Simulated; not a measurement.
# Two states of TiTe

```xyz
4
Lattice="3.2009 3.2009 0.0000 -3.2009 3.2009 0.0000 0.0000 0.0000 6.4018" Properties=species:S:1:pos:R:3 pbc="T T T"
Ti    0.0000    0.0000    0.0000
Ti    0.0000    3.2009    3.2009
Te    1.6005    1.6005    1.6005
Te   -1.6005    1.6005    4.8014
```

The numbers come from plane-wave PAW DFT: PBE, with U_eff = 6.36 eV on Ti d (all-electron-ortho-atomic projectors), 420 eV, 5×5×4 Γ-centred k points, fermi-dirac occupations (width 0.0829 eV). Nothing was relaxed.

State A: Ti1 up, Ti2 up (collinear spin). State B: Ti1 up, Ti2 down (collinear spin).

Task: Which state is lower, and how do they differ?

Result: State A is lower by 10.5 meV an atom at zero smearing.

```tsv
state	free energy (meV/atom)	largest moment in a small sphere (μB)	net moment (μB/cell)	gap on mesh (eV)	pressure (GPa)	largest force (eV/Å)
A	0.0	1.68	4.00	2.70	8.9	0.00
B	10.5	1.66	0.00	2.81	9.0	0.00
```

Origin: a known structure type with other elements, at an estimated volume, so it need not be a known compound. Caveats: no spin-orbit coupling, which can shift this gap by tenths of an eV; an odd or shifted mesh can miss the band edges, so this level's true gap may be smaller.

Of two timed runs behind this (inputs of 4 atoms), the shorter needed 46 s of wall time and the longer 56 s, on one thread (processor not recorded). The program was a development build.
